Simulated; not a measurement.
**GeS2: Electric field gradients**

The cell is a COD entry, its atoms then relaxed with PBE in this cell.

```xyz
18
Lattice="0.0000 11.1700 3.4300 5.8300 0.0000 3.4300 5.8300 11.1700 0.0000" Properties=species:S:1:pos:R:3 pbc="T T T"
Ge    0.0000    0.0000    0.0409
Ge    2.9150    5.5850    1.7559
Ge    7.2644    3.1032    3.3439
Ge    4.3956   19.2368    3.3439
Ge    7.3106    8.6882    5.0589
Ge    4.3494   13.6518    5.0589
S     6.3781   12.8542    1.4163
S     5.2819    9.4858    1.4163
S     2.3669    7.2692    3.1313
S     3.4631    3.9008    3.1313
S     7.7298   10.7537    5.7787
S     3.9302   11.5863    5.7787
S     6.8452    5.1687    4.0637
S     4.8148   17.1713    4.0637
S     6.5134   14.0331    4.6836
S     5.1466    8.3069    4.6836
S     8.0616    8.4481    2.9686
S     3.5984   13.8919    2.9686
```

Sites (sets of like atoms) are named by element and the number of their first atom in this list.

Computed with an electronic-structure code: DFT, PBEsol, plane waves and PAW, scalar-relativistic, 420 eV cutoff, Γ-centred 6×6×6 k-points, Fermi–Dirac smearing 0.02 eV.

Conventions: |V_zz| ≥ |V_yy| ≥ |V_xx|, η = (V_xx − V_yy)/V_zz, C_Q = eQV_zz/h. Directions are in the Cartesian axes of the cell vectors above, for the atom listed; none is given where the gradient is under 0.02 or η is above 0.95.

| site | first atom | first shell | V_zz (10²¹ V/m²) | η | direction of V_zz (x, y, z) |
| --- | --- | --- | --- | --- | --- |
| Ge1 | 1 | 4 S at 2.24–2.25 Å | -2.24 | 0.01 | 0.99 -0.12 0.00 |
| Ge3 | 3 | 4 S at 2.23–2.25 Å | -1.52 | 0.24 | -0.35 0.79 0.50 |
| S7 | 7 | 2 Ge at 2.24–2.25 Å, angle 99° | -18.61 | 0.41 | 0.90 -0.41 0.12 |
| S11 | 11 | 2 Ge at 2.23–2.25 Å, angle 100° | -20.0 | 0.42 | 0.37 -0.34 0.86 |
| S15 | 15 | 2 Ge at 2.23 Å, angle 101° | -19.00 | 0.37 | -0.20 0.98 -0.03 |

At S7, S11 and S15 V_zz stands upright on the plane of its two bonds (within 4°) in each case.

The database positions were far from equilibrium, so the relaxed structure may not be the compound's real one.

The run behind this (18 atoms in its input) took 49 s of wall time on 4 threads of Intel Xeon Platinum 8488C (Sapphire Rapids), with a peak memory of 2.2 GiB. Launch command: `dft run input.yaml --threads 4 --pin off --max-ram 8192MiB --backend cpu --events-out ev --progress --plain --runs-dir out`. The host was shared, and the program was a development build.
